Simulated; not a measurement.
This input for NaGdS₂ in the NaFeO2-type structure was spoiled on purpose:

```yaml
crystal:
  lattice:
    - [2.01778796171, 1.164970422878, 6.674746615297]
    - [-2.01778796171, 1.164970422878, 6.674746615297]
    - [0.0, -2.329940845705, 6.674746615306]
  atoms:
    - { symbol: Na, position: [0.5, 0.5, 0.5] }
    - { symbol: Gd, position: [0.0, 0.0, 0.0], spin: 7.0 }
    - { symbol: S, position: [0.2573576169, 0.2573576169, 0.2573576169] }
    - { symbol: S, position: [0.7426423831, 0.7426423831, 0.7426423831] }
basis:
  ecutwfc: 420
  ecutrho_ratio: 4
kpoints:
  mp_grid: { grid: [10, 10, 10] }
hamiltonian:
  xc: pbe
  hubbard: { sites: [{ species: Na, l: g, u_eff: 4.0 }] }
scf:
  occupations: { method: gaussian, width: 0.05 }
  max_iter: 75
output:
  forces: true
  stress: true
magnetization:
  spin_polarized: true
```

Launched as:
```sh
dft run input.yaml --threads 2 --pin off --max-ram 2662MiB --backend cpu --events-out ev --progress --plain --runs-dir out
```

Task: What is wrong with it?

Result: A U on a shell that isn't there. Against the sound input: hamiltonian.hubbard: {"sites": [{"species": "Na", "l": "g", "u_eff": 4.0}]} (the cap on iterations is only a precaution).

What the program printed:

```
Error: YAML parse error: error: line 18 column 12: hamiltonian.hubbard: unknown variant `g`, expected one of `s`, `p`, `d`, `f`
  --> <input>:18:12
   |
```

The input was refused before any iteration. Cost: 0.03 s on 2 threads of Arm Neoverse N1 (shared host), peak memory 0.022 GiB. The run before the change (PBE, 420 eV, 10×10×10 mesh) gave:

```tsv
run	P (GPa)	gap on the mesh (eV)	cell moment (μB)	largest force component (eV/Å)
sound	0.0	1.75	7.00	0.002
```

The two runs also differ in their start: the sound one had the moments 0.00, 7.59, 0.00, 0.00 μB typed, and went on from the state of an earlier run.

The start was a prototype's sites filled with these elements; the Crystallography Open Database holds the compound in this structure.

Of that run: Semilocal functionals without a U place occupied f levels too high and empty ones too low, so gaps that touch them come out too small. The run wasn't fully tested for a lower electronic state. The moments were started parallel, and the real magnetic order may be another.
